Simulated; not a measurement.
In ZnO (zinc blende type) the Zn atom of the primitive cell, with all its periodic images, is moved by 0.02 Å along x.

```
Zn O
1.0
     0.00000    2.31000    2.31000
     2.31000    0.00000    2.31000
     2.31000    2.31000    0.00000
Zn O
1 1
Direct
  0.99567 0.00433 0.00433
  0.25000 0.25000 0.25000
```

These are results of PBE, plane waves, all-electron PAW datasets generated for the crystal, point nucleus in a development build, not measurements.

Cutoff 460 eV; k-mesh 8×8×8 Γ-centred; Fermi–Dirac smearing of 0.1 eV; no spin polarisation.

(1) What force results, and what does it mean for the zone-centre vibration?

## Answers

(1) The force on it along the displacement is -0.1201 eV/Å, a force constant of 6.01 eV/Å². With the reduced mass of 12.85 u the zone-centre transverse optical mode lies at 356 cm⁻¹ (10.69 THz) in this finite-step estimate. The longitudinal mode lies higher by the LO–TO splitting, which a displacement repeated in every cell doesn't give.

```csv
atom,Fx (eV/Å),Fy (eV/Å),Fz (eV/Å)
Zn1,-0.1201,0.0000,0.0000
O2,0.1201,0.0000,0.0000
```

This cubic structure is a model: it isn't the usual form of the substance at ambient conditions, and such phases are metastable or hypothetical.
